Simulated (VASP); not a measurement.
# Co: magnetic anisotropy

Co, P6_3/mmc (no. 194), 2 atoms in the cell. LDA, spin-orbit coupling, magnetic anisotropy; PAW potentials Co (LDA set).

Method: fixed density (force theorem); Directions run: 2; U: none; Moments started: parallel.

## Input

INCAR.step1:
```
ALGO = Normal ; EDIFF = 1E-8
ENCUT = 450 ; GGA = CA
GGA_COMPAT = False ; ISMEAR = -5
ISPIN = 2 ; ISYM = 2
LASPH = True ; LCHARG = True
LMAXMIX = 4 ; LORBIT = 11
LREAL = False ; LWAVE = False
MAGMOM = 2.5 2.5 ; NBANDS = 17
NELM = 200 ; PREC = Accurate
SIGMA = 0.1 ; VOSKOWN = 1
```

INCAR.step2, as INCAR.step1 but for:
```
- ISPIN = 2
- LCHARG = True
- MAGMOM = 2.5 2.5
- NBANDS = 17
+ ICHARG = 11
+ LCHARG = False
+ LORBMOM = True
+ LSORBIT = True
+ MAGMOM = 0 0 2.5 0 0 2.5
+ NBANDS = 34
+ SAXIS = 0 0 1
```

INCAR.step3, as INCAR.step2 but for:
```
- SAXIS = 0 0 1
+ SAXIS = 1 0 0
```

KPOINTS:
```
k-points
0
Gamma
  23 23 13
```

POSCAR:
```
Co
1.0
    2.4719999032      0.0000000000      0.0000000000
   -1.2359999516      2.1408147143      0.0000000000
    0.0000000000      0.0000000000      4.0211440800
Co
2
Direct
    0.6666666667      0.3333333333      0.7500000000
    0.3333333333      0.6666666667      0.2500000000
```

Commands (each step's output is kept before the next begins):
```
cat potpaw_LDA.64/Co/POTCAR > POTCAR
cp INCAR.step1 INCAR
mpirun -np 8 vasp_std > vasp.out
cp INCAR.step2 INCAR
mpirun -np 8 vasp_ncl > vasp.out
cp INCAR.step3 INCAR
mpirun -np 8 vasp_ncl > vasp.out
```

## Result

- Largest energy difference between the axes (meV per magnetic atom): 0.01
- Spin moment (muB per cell): 3.10

Energy by direction of the moments:

| Axis (Cartesian) | Energy (meV per magnetic atom) | Orbital moments (muB) |
|---|---|---|
| 0.00 0.00 1.00 | 0.000 | 0.073 0.073 |
| 1.00 0.00 0.00 | -0.013 | 0.070 0.070 |

The moments started parallel.

Limits: Only parallel moments were run, and another order may be the real one; the mesh and smearing weren't varied, so small differences aren't settled; the dipole interaction of the moments (shape anisotropy) isn't included.

VASP 6.6.1 took 562 s on 8 cores (Intel Xeon Platinum 8488C (Sapphire Rapids)), a shared host.
